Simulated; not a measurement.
**Choice of functional: MnO**

```
Mn O
1.0
     0.00000    2.40015    2.40015
     2.40015    0.00000    2.40015
     2.40015    2.40015    0.00000
Mn O
1 1
Direct
  0.00000 0.00000 0.00000
  0.25000 0.25000 0.25000
```

Atom numbers follow the list: Mn1, O2.

Conventional cell: a = 4.800 Å, b = 4.800 Å, c = 4.800 Å, α = 90.00°, β = 90.00°, γ = 90.00°. Mn (atom 1) has 4 O at 2.08 Å as nearest neighbours. O (atom 2) is surrounded by 4 Mn at 2.08 Å.

The structure comes from a relaxation in the same program, started in the zincblende type, and has space group F-43m. Whether it is a known phase or the ground state wasn't checked.

Semilocal functionals without U often leave such compounds metallic or with too small a gap, and the real magnetic order may differ.

Other magnetic orders may lie lower; this is the state that the run reached.

One fixed cell is solved with several functionals by all-electron LAPW, scalar-relativistically. A positive pressure means that the functional wants a larger cell.

Numerical set-up: a Γ-centred 14×14×14 k mesh, Fermi–Dirac smearing of 0.05 eV, basis error target 0.5 meV/atom, spin-polarised from start moments Mn1 4 μB.

```json
{"setting": "PBE", "P (GPa)": "0.02", "spin moment on Mn1 (μB)": "4.32", "lowest spin-up level at Γ above −25 eV, from the valence-band top or, without a gap, the Fermi level (eV)": "-19.61"}
{"setting": "LDA", "P (GPa)": "-10.73", "spin moment on Mn1 (μB)": "4.23", "lowest spin-up level at Γ above −25 eV, from the valence-band top or, without a gap, the Fermi level (eV)": "-19.30"}
{"setting": "PBEsol", "P (GPa)": "?", "spin moment on Mn1 (μB)": "4.30", "lowest spin-up level at Γ above −25 eV, from the valence-band top or, without a gap, the Fermi level (eV)": "-19.55"}
{"setting": "r²SCAN", "P (GPa)": "?", "spin moment on Mn1 (μB)": "4.40", "lowest spin-up level at Γ above −25 eV, from the valence-band top or, without a gap, the Fermi level (eV)": "-20.52"}
```

What belongs in the row "PBEsol", column "P (GPa)"?

-4.85.

What belongs in the row "r²SCAN", column "P (GPa)"?

-2.54.

Cost: 4 timed runs behind this (inputs of 2 atoms) took 89 s to 2.8 min of wall time each, on one thread (processor not recorded). The program was a development build.
